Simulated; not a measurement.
# Charge transition levels of Cr started on a Mg site in zincblende MgS

Supercell of 64 atoms (a = 11.303 Å, b = 11.303 Å, c = 11.303 Å, α = 90.00°, β = 90.00°, γ = 90.00°), the single k point (¼, ¼, ¼) without its symmetry partners, the program with PAW and plane waves, without spin–orbit coupling. Each charge state was relaxed with PBEsol; where several starts ran, each row takes the lowest. The valence top and gap of the host come from its small cell on a dense mesh, with the band extrema sought between the mesh points, lined up by the mean potential. Energies hold the monopole and alignment terms (assumed dielectric constant 8) and put the Fermi level at the host's valence top.

PBEsol (host gap 3.32 eV):

```csv
charge,energy less that of q = +1 (eV),moment (μB),nearest atoms to the placed atom or the middle of the vacant sites (Å)
+1,0.000,3.0,"S 2.28, S 2.28, S 2.28, S 2.31"
0,1.487,4.0,"S 2.36, S 2.37, S 2.38, S 2.39"
−1,4.050,5.0,"S 2.44, S 2.44, S 2.44, S 2.44"
```

Where do the PBEsol transition levels lie? A level (q/q′) is [E(q′) − E(q)]/(q − q′).

Among the charges computed, from the valence top: (+1/0) at 1.49 eV; (0/−1) at 2.56 eV.

The moments of 3.0, 4.0 and 5.0 μB identify the +1, neutral and −1 states as high-spin Cr³⁺ (d³), Cr²⁺ (d⁴) and Cr⁺ (d⁵). Neutral Cr is the lowest of these for Fermi levels between 1.49 and 2.56 eV, so it can act as a deep trap for either holes or electrons rather than as a shallow dopant.

In a tetrahedral sulfur field, the added electrons enter majority-spin t₂ orbitals that are antibonding between Cr 3d and S 3p. This, together with the weaker electrostatic attraction at lower oxidation state, explains why the Cr–S distances lengthen steadily from +1 to −1. Both electrons enter the same spin channel, so the separation of the levels reflects d–d repulsion, softened by covalency and lattice relaxation, and not a spin-pairing cost. The equal distances in the −1 state fit a half-filled shell with no Jahn–Teller drive. The slight spreads in the other two may be weak Jahn–Teller distortions or an effect of the k-point sampling. Because the levels include relaxation, they should not be read as optical absorption energies.

Run times: 9 timed runs behind this (inputs of 2 to 64 atoms) took 1.7 to 65 s of wall time each (median 6.1 s), on 2 to 8 threads of Arm Neoverse V2 (where recorded), plus one NVIDIA GB200 or GB300 GPU for 6 of the runs. Among them: PBEsol relaxation (64 atoms), 6.1 s on one NVIDIA GB200 GPU, with 8 threads; PBEsol single point (6 runs, 2 to 64 atoms), 1.7 to 65 s each on 2 to 8 threads, plus one NVIDIA GB300 GPU for 3 of the runs. Launch command of the longest: `dft run in.yaml --threads 7 --pin off --max-ram 13300MiB --runs-dir r --events-out ev --progress --plain`. The times give a sense of scale, and aren't a controlled comparison. Some machines were shared, and the program was a development build.
